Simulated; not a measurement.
The cell was built from the CsCl type and relaxed in the same program, and has space group Pm-3m; it needn't be a known or the stable phase.

Input and log of a run on CdO: DFT, PBE, PAW with the program's default frozen-core files, scalar-relativistic.

Command: `dft run input.yaml --threads 1 --pin off --max-ram 2048MiB --backend cpu --events-out ev --progress --plain --runs-dir out` The run took 10 s on 1 thread of Arm Neoverse V2, on a shared host, peak memory 0.34 GiB.

```yaml
crystal:
  lattice:
    - [2.9325338613, 0.0, 0.0]
    - [0.0, 2.9325338613, 0.0]
    - [0.0, 0.0, 2.9325338613]
  atoms:
    - { symbol: Cd, position: [0.0, 0.0, 0.0] }
    - { symbol: O, position: [0.5, 0.5, 0.5] }
kpoints:
  mp_grid: { grid: [13, 13, 13] }
  band_path:
    path:
      - [0.0, 0.0, 0.0]
      - [0.0, 0.5, 0.0]
      - [0.5, 0.5, 0.0]
      - [0.0, 0.0, 0.0]
      - [0.5, 0.5, 0.5]
      - [0.0, 0.5, 0.0]
      - [0.5, 0.5, 0.5]
      - [0.5, 0.5, 0.0]
    npoints: 14
scf:
  occupations: { method: fermi_dirac, width: 0.03 }
hamiltonian:
  xc: pbe
  pseudopotentials: { kind: paw }
output:
  forces: true
  stress: true
  eigenvalues: true
  efg: { contact_densities: true }
  populations: true
  bader: true
  dos: { projected: true, de: 0.2, e_range: [-14, 8] }
  write_density: true
  write_potential: true
  elf: true
  volumetric_format: npy
```

What the program printed:

```
Cd: output.efg is read without spin–orbit coupling, which moves field gradients at and beside such atoms by some per cent and up to a factor of two; PAW files take it under magnetization.noncollinear and magnetization.spin_orbit
Engine: dft
Pseudopotentials: kind: paw
Pseudopotential: Cd, paw, valence charge 20, recommended cutoff 420 eV (normal)
Pseudopotential: O, paw, valence charge 6, recommended cutoff 420 eV (normal)
Functional definition: PBE
  parameter kappa = 0.804
  parameter beta = 0.06672455060314922
  exchange = pbe_x(kappa = kappa, mu = beta*pi^2/3)
  correlation = pbe_c(beta = beta)
Crystal: 2 atoms, lattice volume = 25.219 Å³
Basis set: ecut = 420 eV, 485 PW (Γ), exchange–correlation on 40×40×40 points (8 copies of the dense FFT grid, shifted against one another)
Bands: 17, of which v1, the nominal top of the filled ones, is band 13 counted from 1 (12 counted from 0)
Symmetry: 48 space group operations
Space group: Pm-3m (ITA 221), of the structure as read, at distance tolerance 2.9e-5 Å
k-points: 84 of 2197
Non-local potential: Cd, projectors of the file, l = 0: 3, l = 1: 2, l = 2: 2, l = 3: 1
Non-local potential: O, projectors of the file, l = 0: 2, l = 1: 2, l = 2: 1
PAW form: soft (Blöchl's): semilocal exchange-correlation on the pseudo side does not see the compensation charge
PAW one-centre angular grid: Cd, 590 points (default); XC on 64 Gauss nodes
PAW one-centre angular grid: O, 110 points (default); XC on 64 Gauss nodes
Initial density: superposition of atomic densities (neutral atoms: chi_scale 0, normalization atom), corrected by the library's trained network
Initial wavefunctions: pseudopotential atomic-orbital guess
Functional: x = pbe(κ = 0.804, μ = 0.2195149727645171), c = pbe(β = 0.06672455060314922)
SCF iter   1: F=—  HF=-8820.640618 eV  |F-HF|=—  |Δ(HF+E_count)|=         —  Δρ=1.57e-3  dr2=6.08e-4  ethr=1.77e-3  ⟨swp⟩=5.2  Hψ=6424  notcnv=0
preconditioner: auto → none  [insulator: Δε(μ)=0.155 eV  Ē_g=15.754 eV  σ=0.030 eV  W_gap=0.77  n_scr=6 (ndim 8)  ℏωp=31.4 eV  f_vac=0.000  D(μ)=0.20/eV (n_scr^D=0)  ε∞_Penn≈5.0]
SCF iter   2: F=—  HF=-8820.640740 eV  |F-HF|=—  |Δ(HF+E_count)|=   1.23e-4  Δρ=6.00e-4  dr2=3.45e-5  ethr=2.34e-6  ⟨swp⟩=2.0  Hψ=2944  notcnv=0
SCF iter   3: F=—  HF=-8820.640687 eV  |F-HF|=—  |Δ(HF+E_count)|=   5.32e-5  Δρ=2.42e-4  dr2=6.72e-6  ethr=1.33e-7  ⟨swp⟩=2.0  Hψ=2187  notcnv=0
SCF iter   4: F=—  HF=-8820.640697 eV  |F-HF|=—  |Δ(HF+E_count)|=   9.71e-6  Δρ=9.94e-5  dr2=8.95e-7  ethr=2.58e-8  ⟨swp⟩=2.1  Hψ=2194  notcnv=0
iter 5 did not close the SCF: its close was put off for the readings that it lacked (scf_convergence_deferred on its scf_iter line)
SCF iter   5: F=-8820.640698 eV  HF=-8820.640698 eV  |F-HF|=5.83e-8  |Δ(HF+E_count)|=   1.44e-6  Δρ=2.08e-5  dr2=4.16e-8  ethr=3.44e-9  ⟨swp⟩=2.9  Hψ=2468  notcnv=0
SCF iter   6: F=-8820.640698 eV  HF=-8820.640698 eV  |F-HF|=5.60e-10  |Δ(HF+E_count)|=   6.29e-8  Δρ=2.01e-6  dr2=4.38e-10  ethr=1.60e-10  ⟨swp⟩=4.0  Hψ=7172  notcnv=0
SCF 1 converged in 6 iterations: F = -8820.640698 eV  dr2 = 4.38e-10
  greatest PAW one-centre occupation: 1.000 electrons in one spin orbital (limit 2), on the Cd atom at site 0 (counted from 0), in its partial waves of l = 0
NSCF: frozen V_eff on 99 k-points
SCF converged after 6 iterations
Free energy (F): -8820.640698 eV
Harris-Foulkes:  -8820.640698 eV  (|F-HF|=5.60e-10)
Internal energy: -8820.640005 eV  (E = F + TS)
E sigma→0 (E₀):  -8820.640352 eV
Entropy (-TS):   -0.000693 eV (-0.347 meV/atom)
Fermi energy:    13.366770 eV
--- Per-component energies (eV) ---
  E_band       = -346.965102
  E_kinetic    = 677.970558
  E_local      = -2944.512528  (includes V_loc(G=0)·N_el)
  E_nonlocal   = 83.336683
  E_hartree    = 1364.458385
  E_xc         = -249.944910
  E_vxc        = -315.066387  (∫ρ·V_xc dr)
  E_paw        = -4242.243009  (= ΣΔE_a)
  E_vpaw       = -577.612176  (= ΣTr[D̂ρ^β])
  E_aug_tail   = 0.002356  (compensation charges beyond the density's cutoff)
  E_ewald      = -3509.707540
  E_smearing   = -0.000693  (= −TS)
  E_closure    = 0.000000  (closes the sum)
  Σ components = -8820.640698   (vs F -8820.640698, Δ=0.00e0)
--- Forces (eV/Å), atoms counted from 1 ---
  atom   1  Cd    -0.00000000     0.00000000    -0.00000000
  atom   2  O      0.00000000    -0.00000000    -0.00000000
  max |Σ_I F_I| component: 2.63e-29 eV/Å
--- Stress (GPa, compression-positive) ---
       -0.010943      -0.000000      -0.000000
       -0.000000      -0.010943       0.000000
        0.000000       0.000000      -0.010943
  P = ⅓ Tr σ = -0.0109 GPa (-0.109 kbar)
--- PAW observables at the nuclei: V_zz in 10²¹ V/m², potentials from the cell's mean, atoms counted from 1 ---
  atom   1  Cd V_zz =    -0.000000   η = 0.0000   by run symmetry: forbidden
            electrostatic potential = -7710.806940 V   contact ρ = 1035869.456118 e/Å³
  atom   2  O  V_zz =    -0.000000   η = 0.0000   by run symmetry: forbidden
            electrostatic potential = -629.673989 V   contact ρ = 2161.554647 e/Å³
--- Band table (eV; the first three rows and the last of 84) ---
  k-point 0: bands = ["-87.8797", "-48.9427", "-48.9427", "-48.9427", "-3.8187", "5.1402", "5.1402", "6.6776", "6.6776", "6.6776", "11.7660", "12.3090", "12.3090", "12.3090", "27.4430", "27.4430", "29.0470"]
  k-point 1: bands = ["-87.8796", "-48.9452", "-48.9425", "-48.9425", "-3.7801", "5.1482", "5.1823", "6.6347", "6.6347", "6.6803", "11.0958", "12.3713", "12.3713", "12.9877", "26.5766", "27.4493", "29.0043"]
  k-point 2: bands = ["-87.8791", "-48.9522", "-48.9419", "-48.9419", "-3.6706", "5.1705", "5.2868", "6.5197", "6.5197", "6.6878", "10.2871", "12.5402", "12.5402", "13.8519", "25.1056", "27.4676", "28.8636"]
  k-point 83: bands = ["-87.8719", "-48.9788", "-48.9788", "-48.9788", "-2.2261", "5.0574", "5.0574", "5.1099", "7.0448", "7.0448", "12.2746", "12.4194", "12.4194", "18.7242", "19.1356", "19.1356", "23.0658"]
--- Löwdin populations: 2 sites ---
  site symbol       q [e]
     0     Cd     18.6885
     1      O      7.1112
  spilling = 0.007703 (of n_electrons = 26.000000)
--- Bader charges: 2 sites ---
  site symbol  charge [e]  shift [e]
     0     Cd      1.1071     0.0009
     1      O     -1.1071     0.0009
  estimated error of the sums over rays = 2.1e-4 e
```
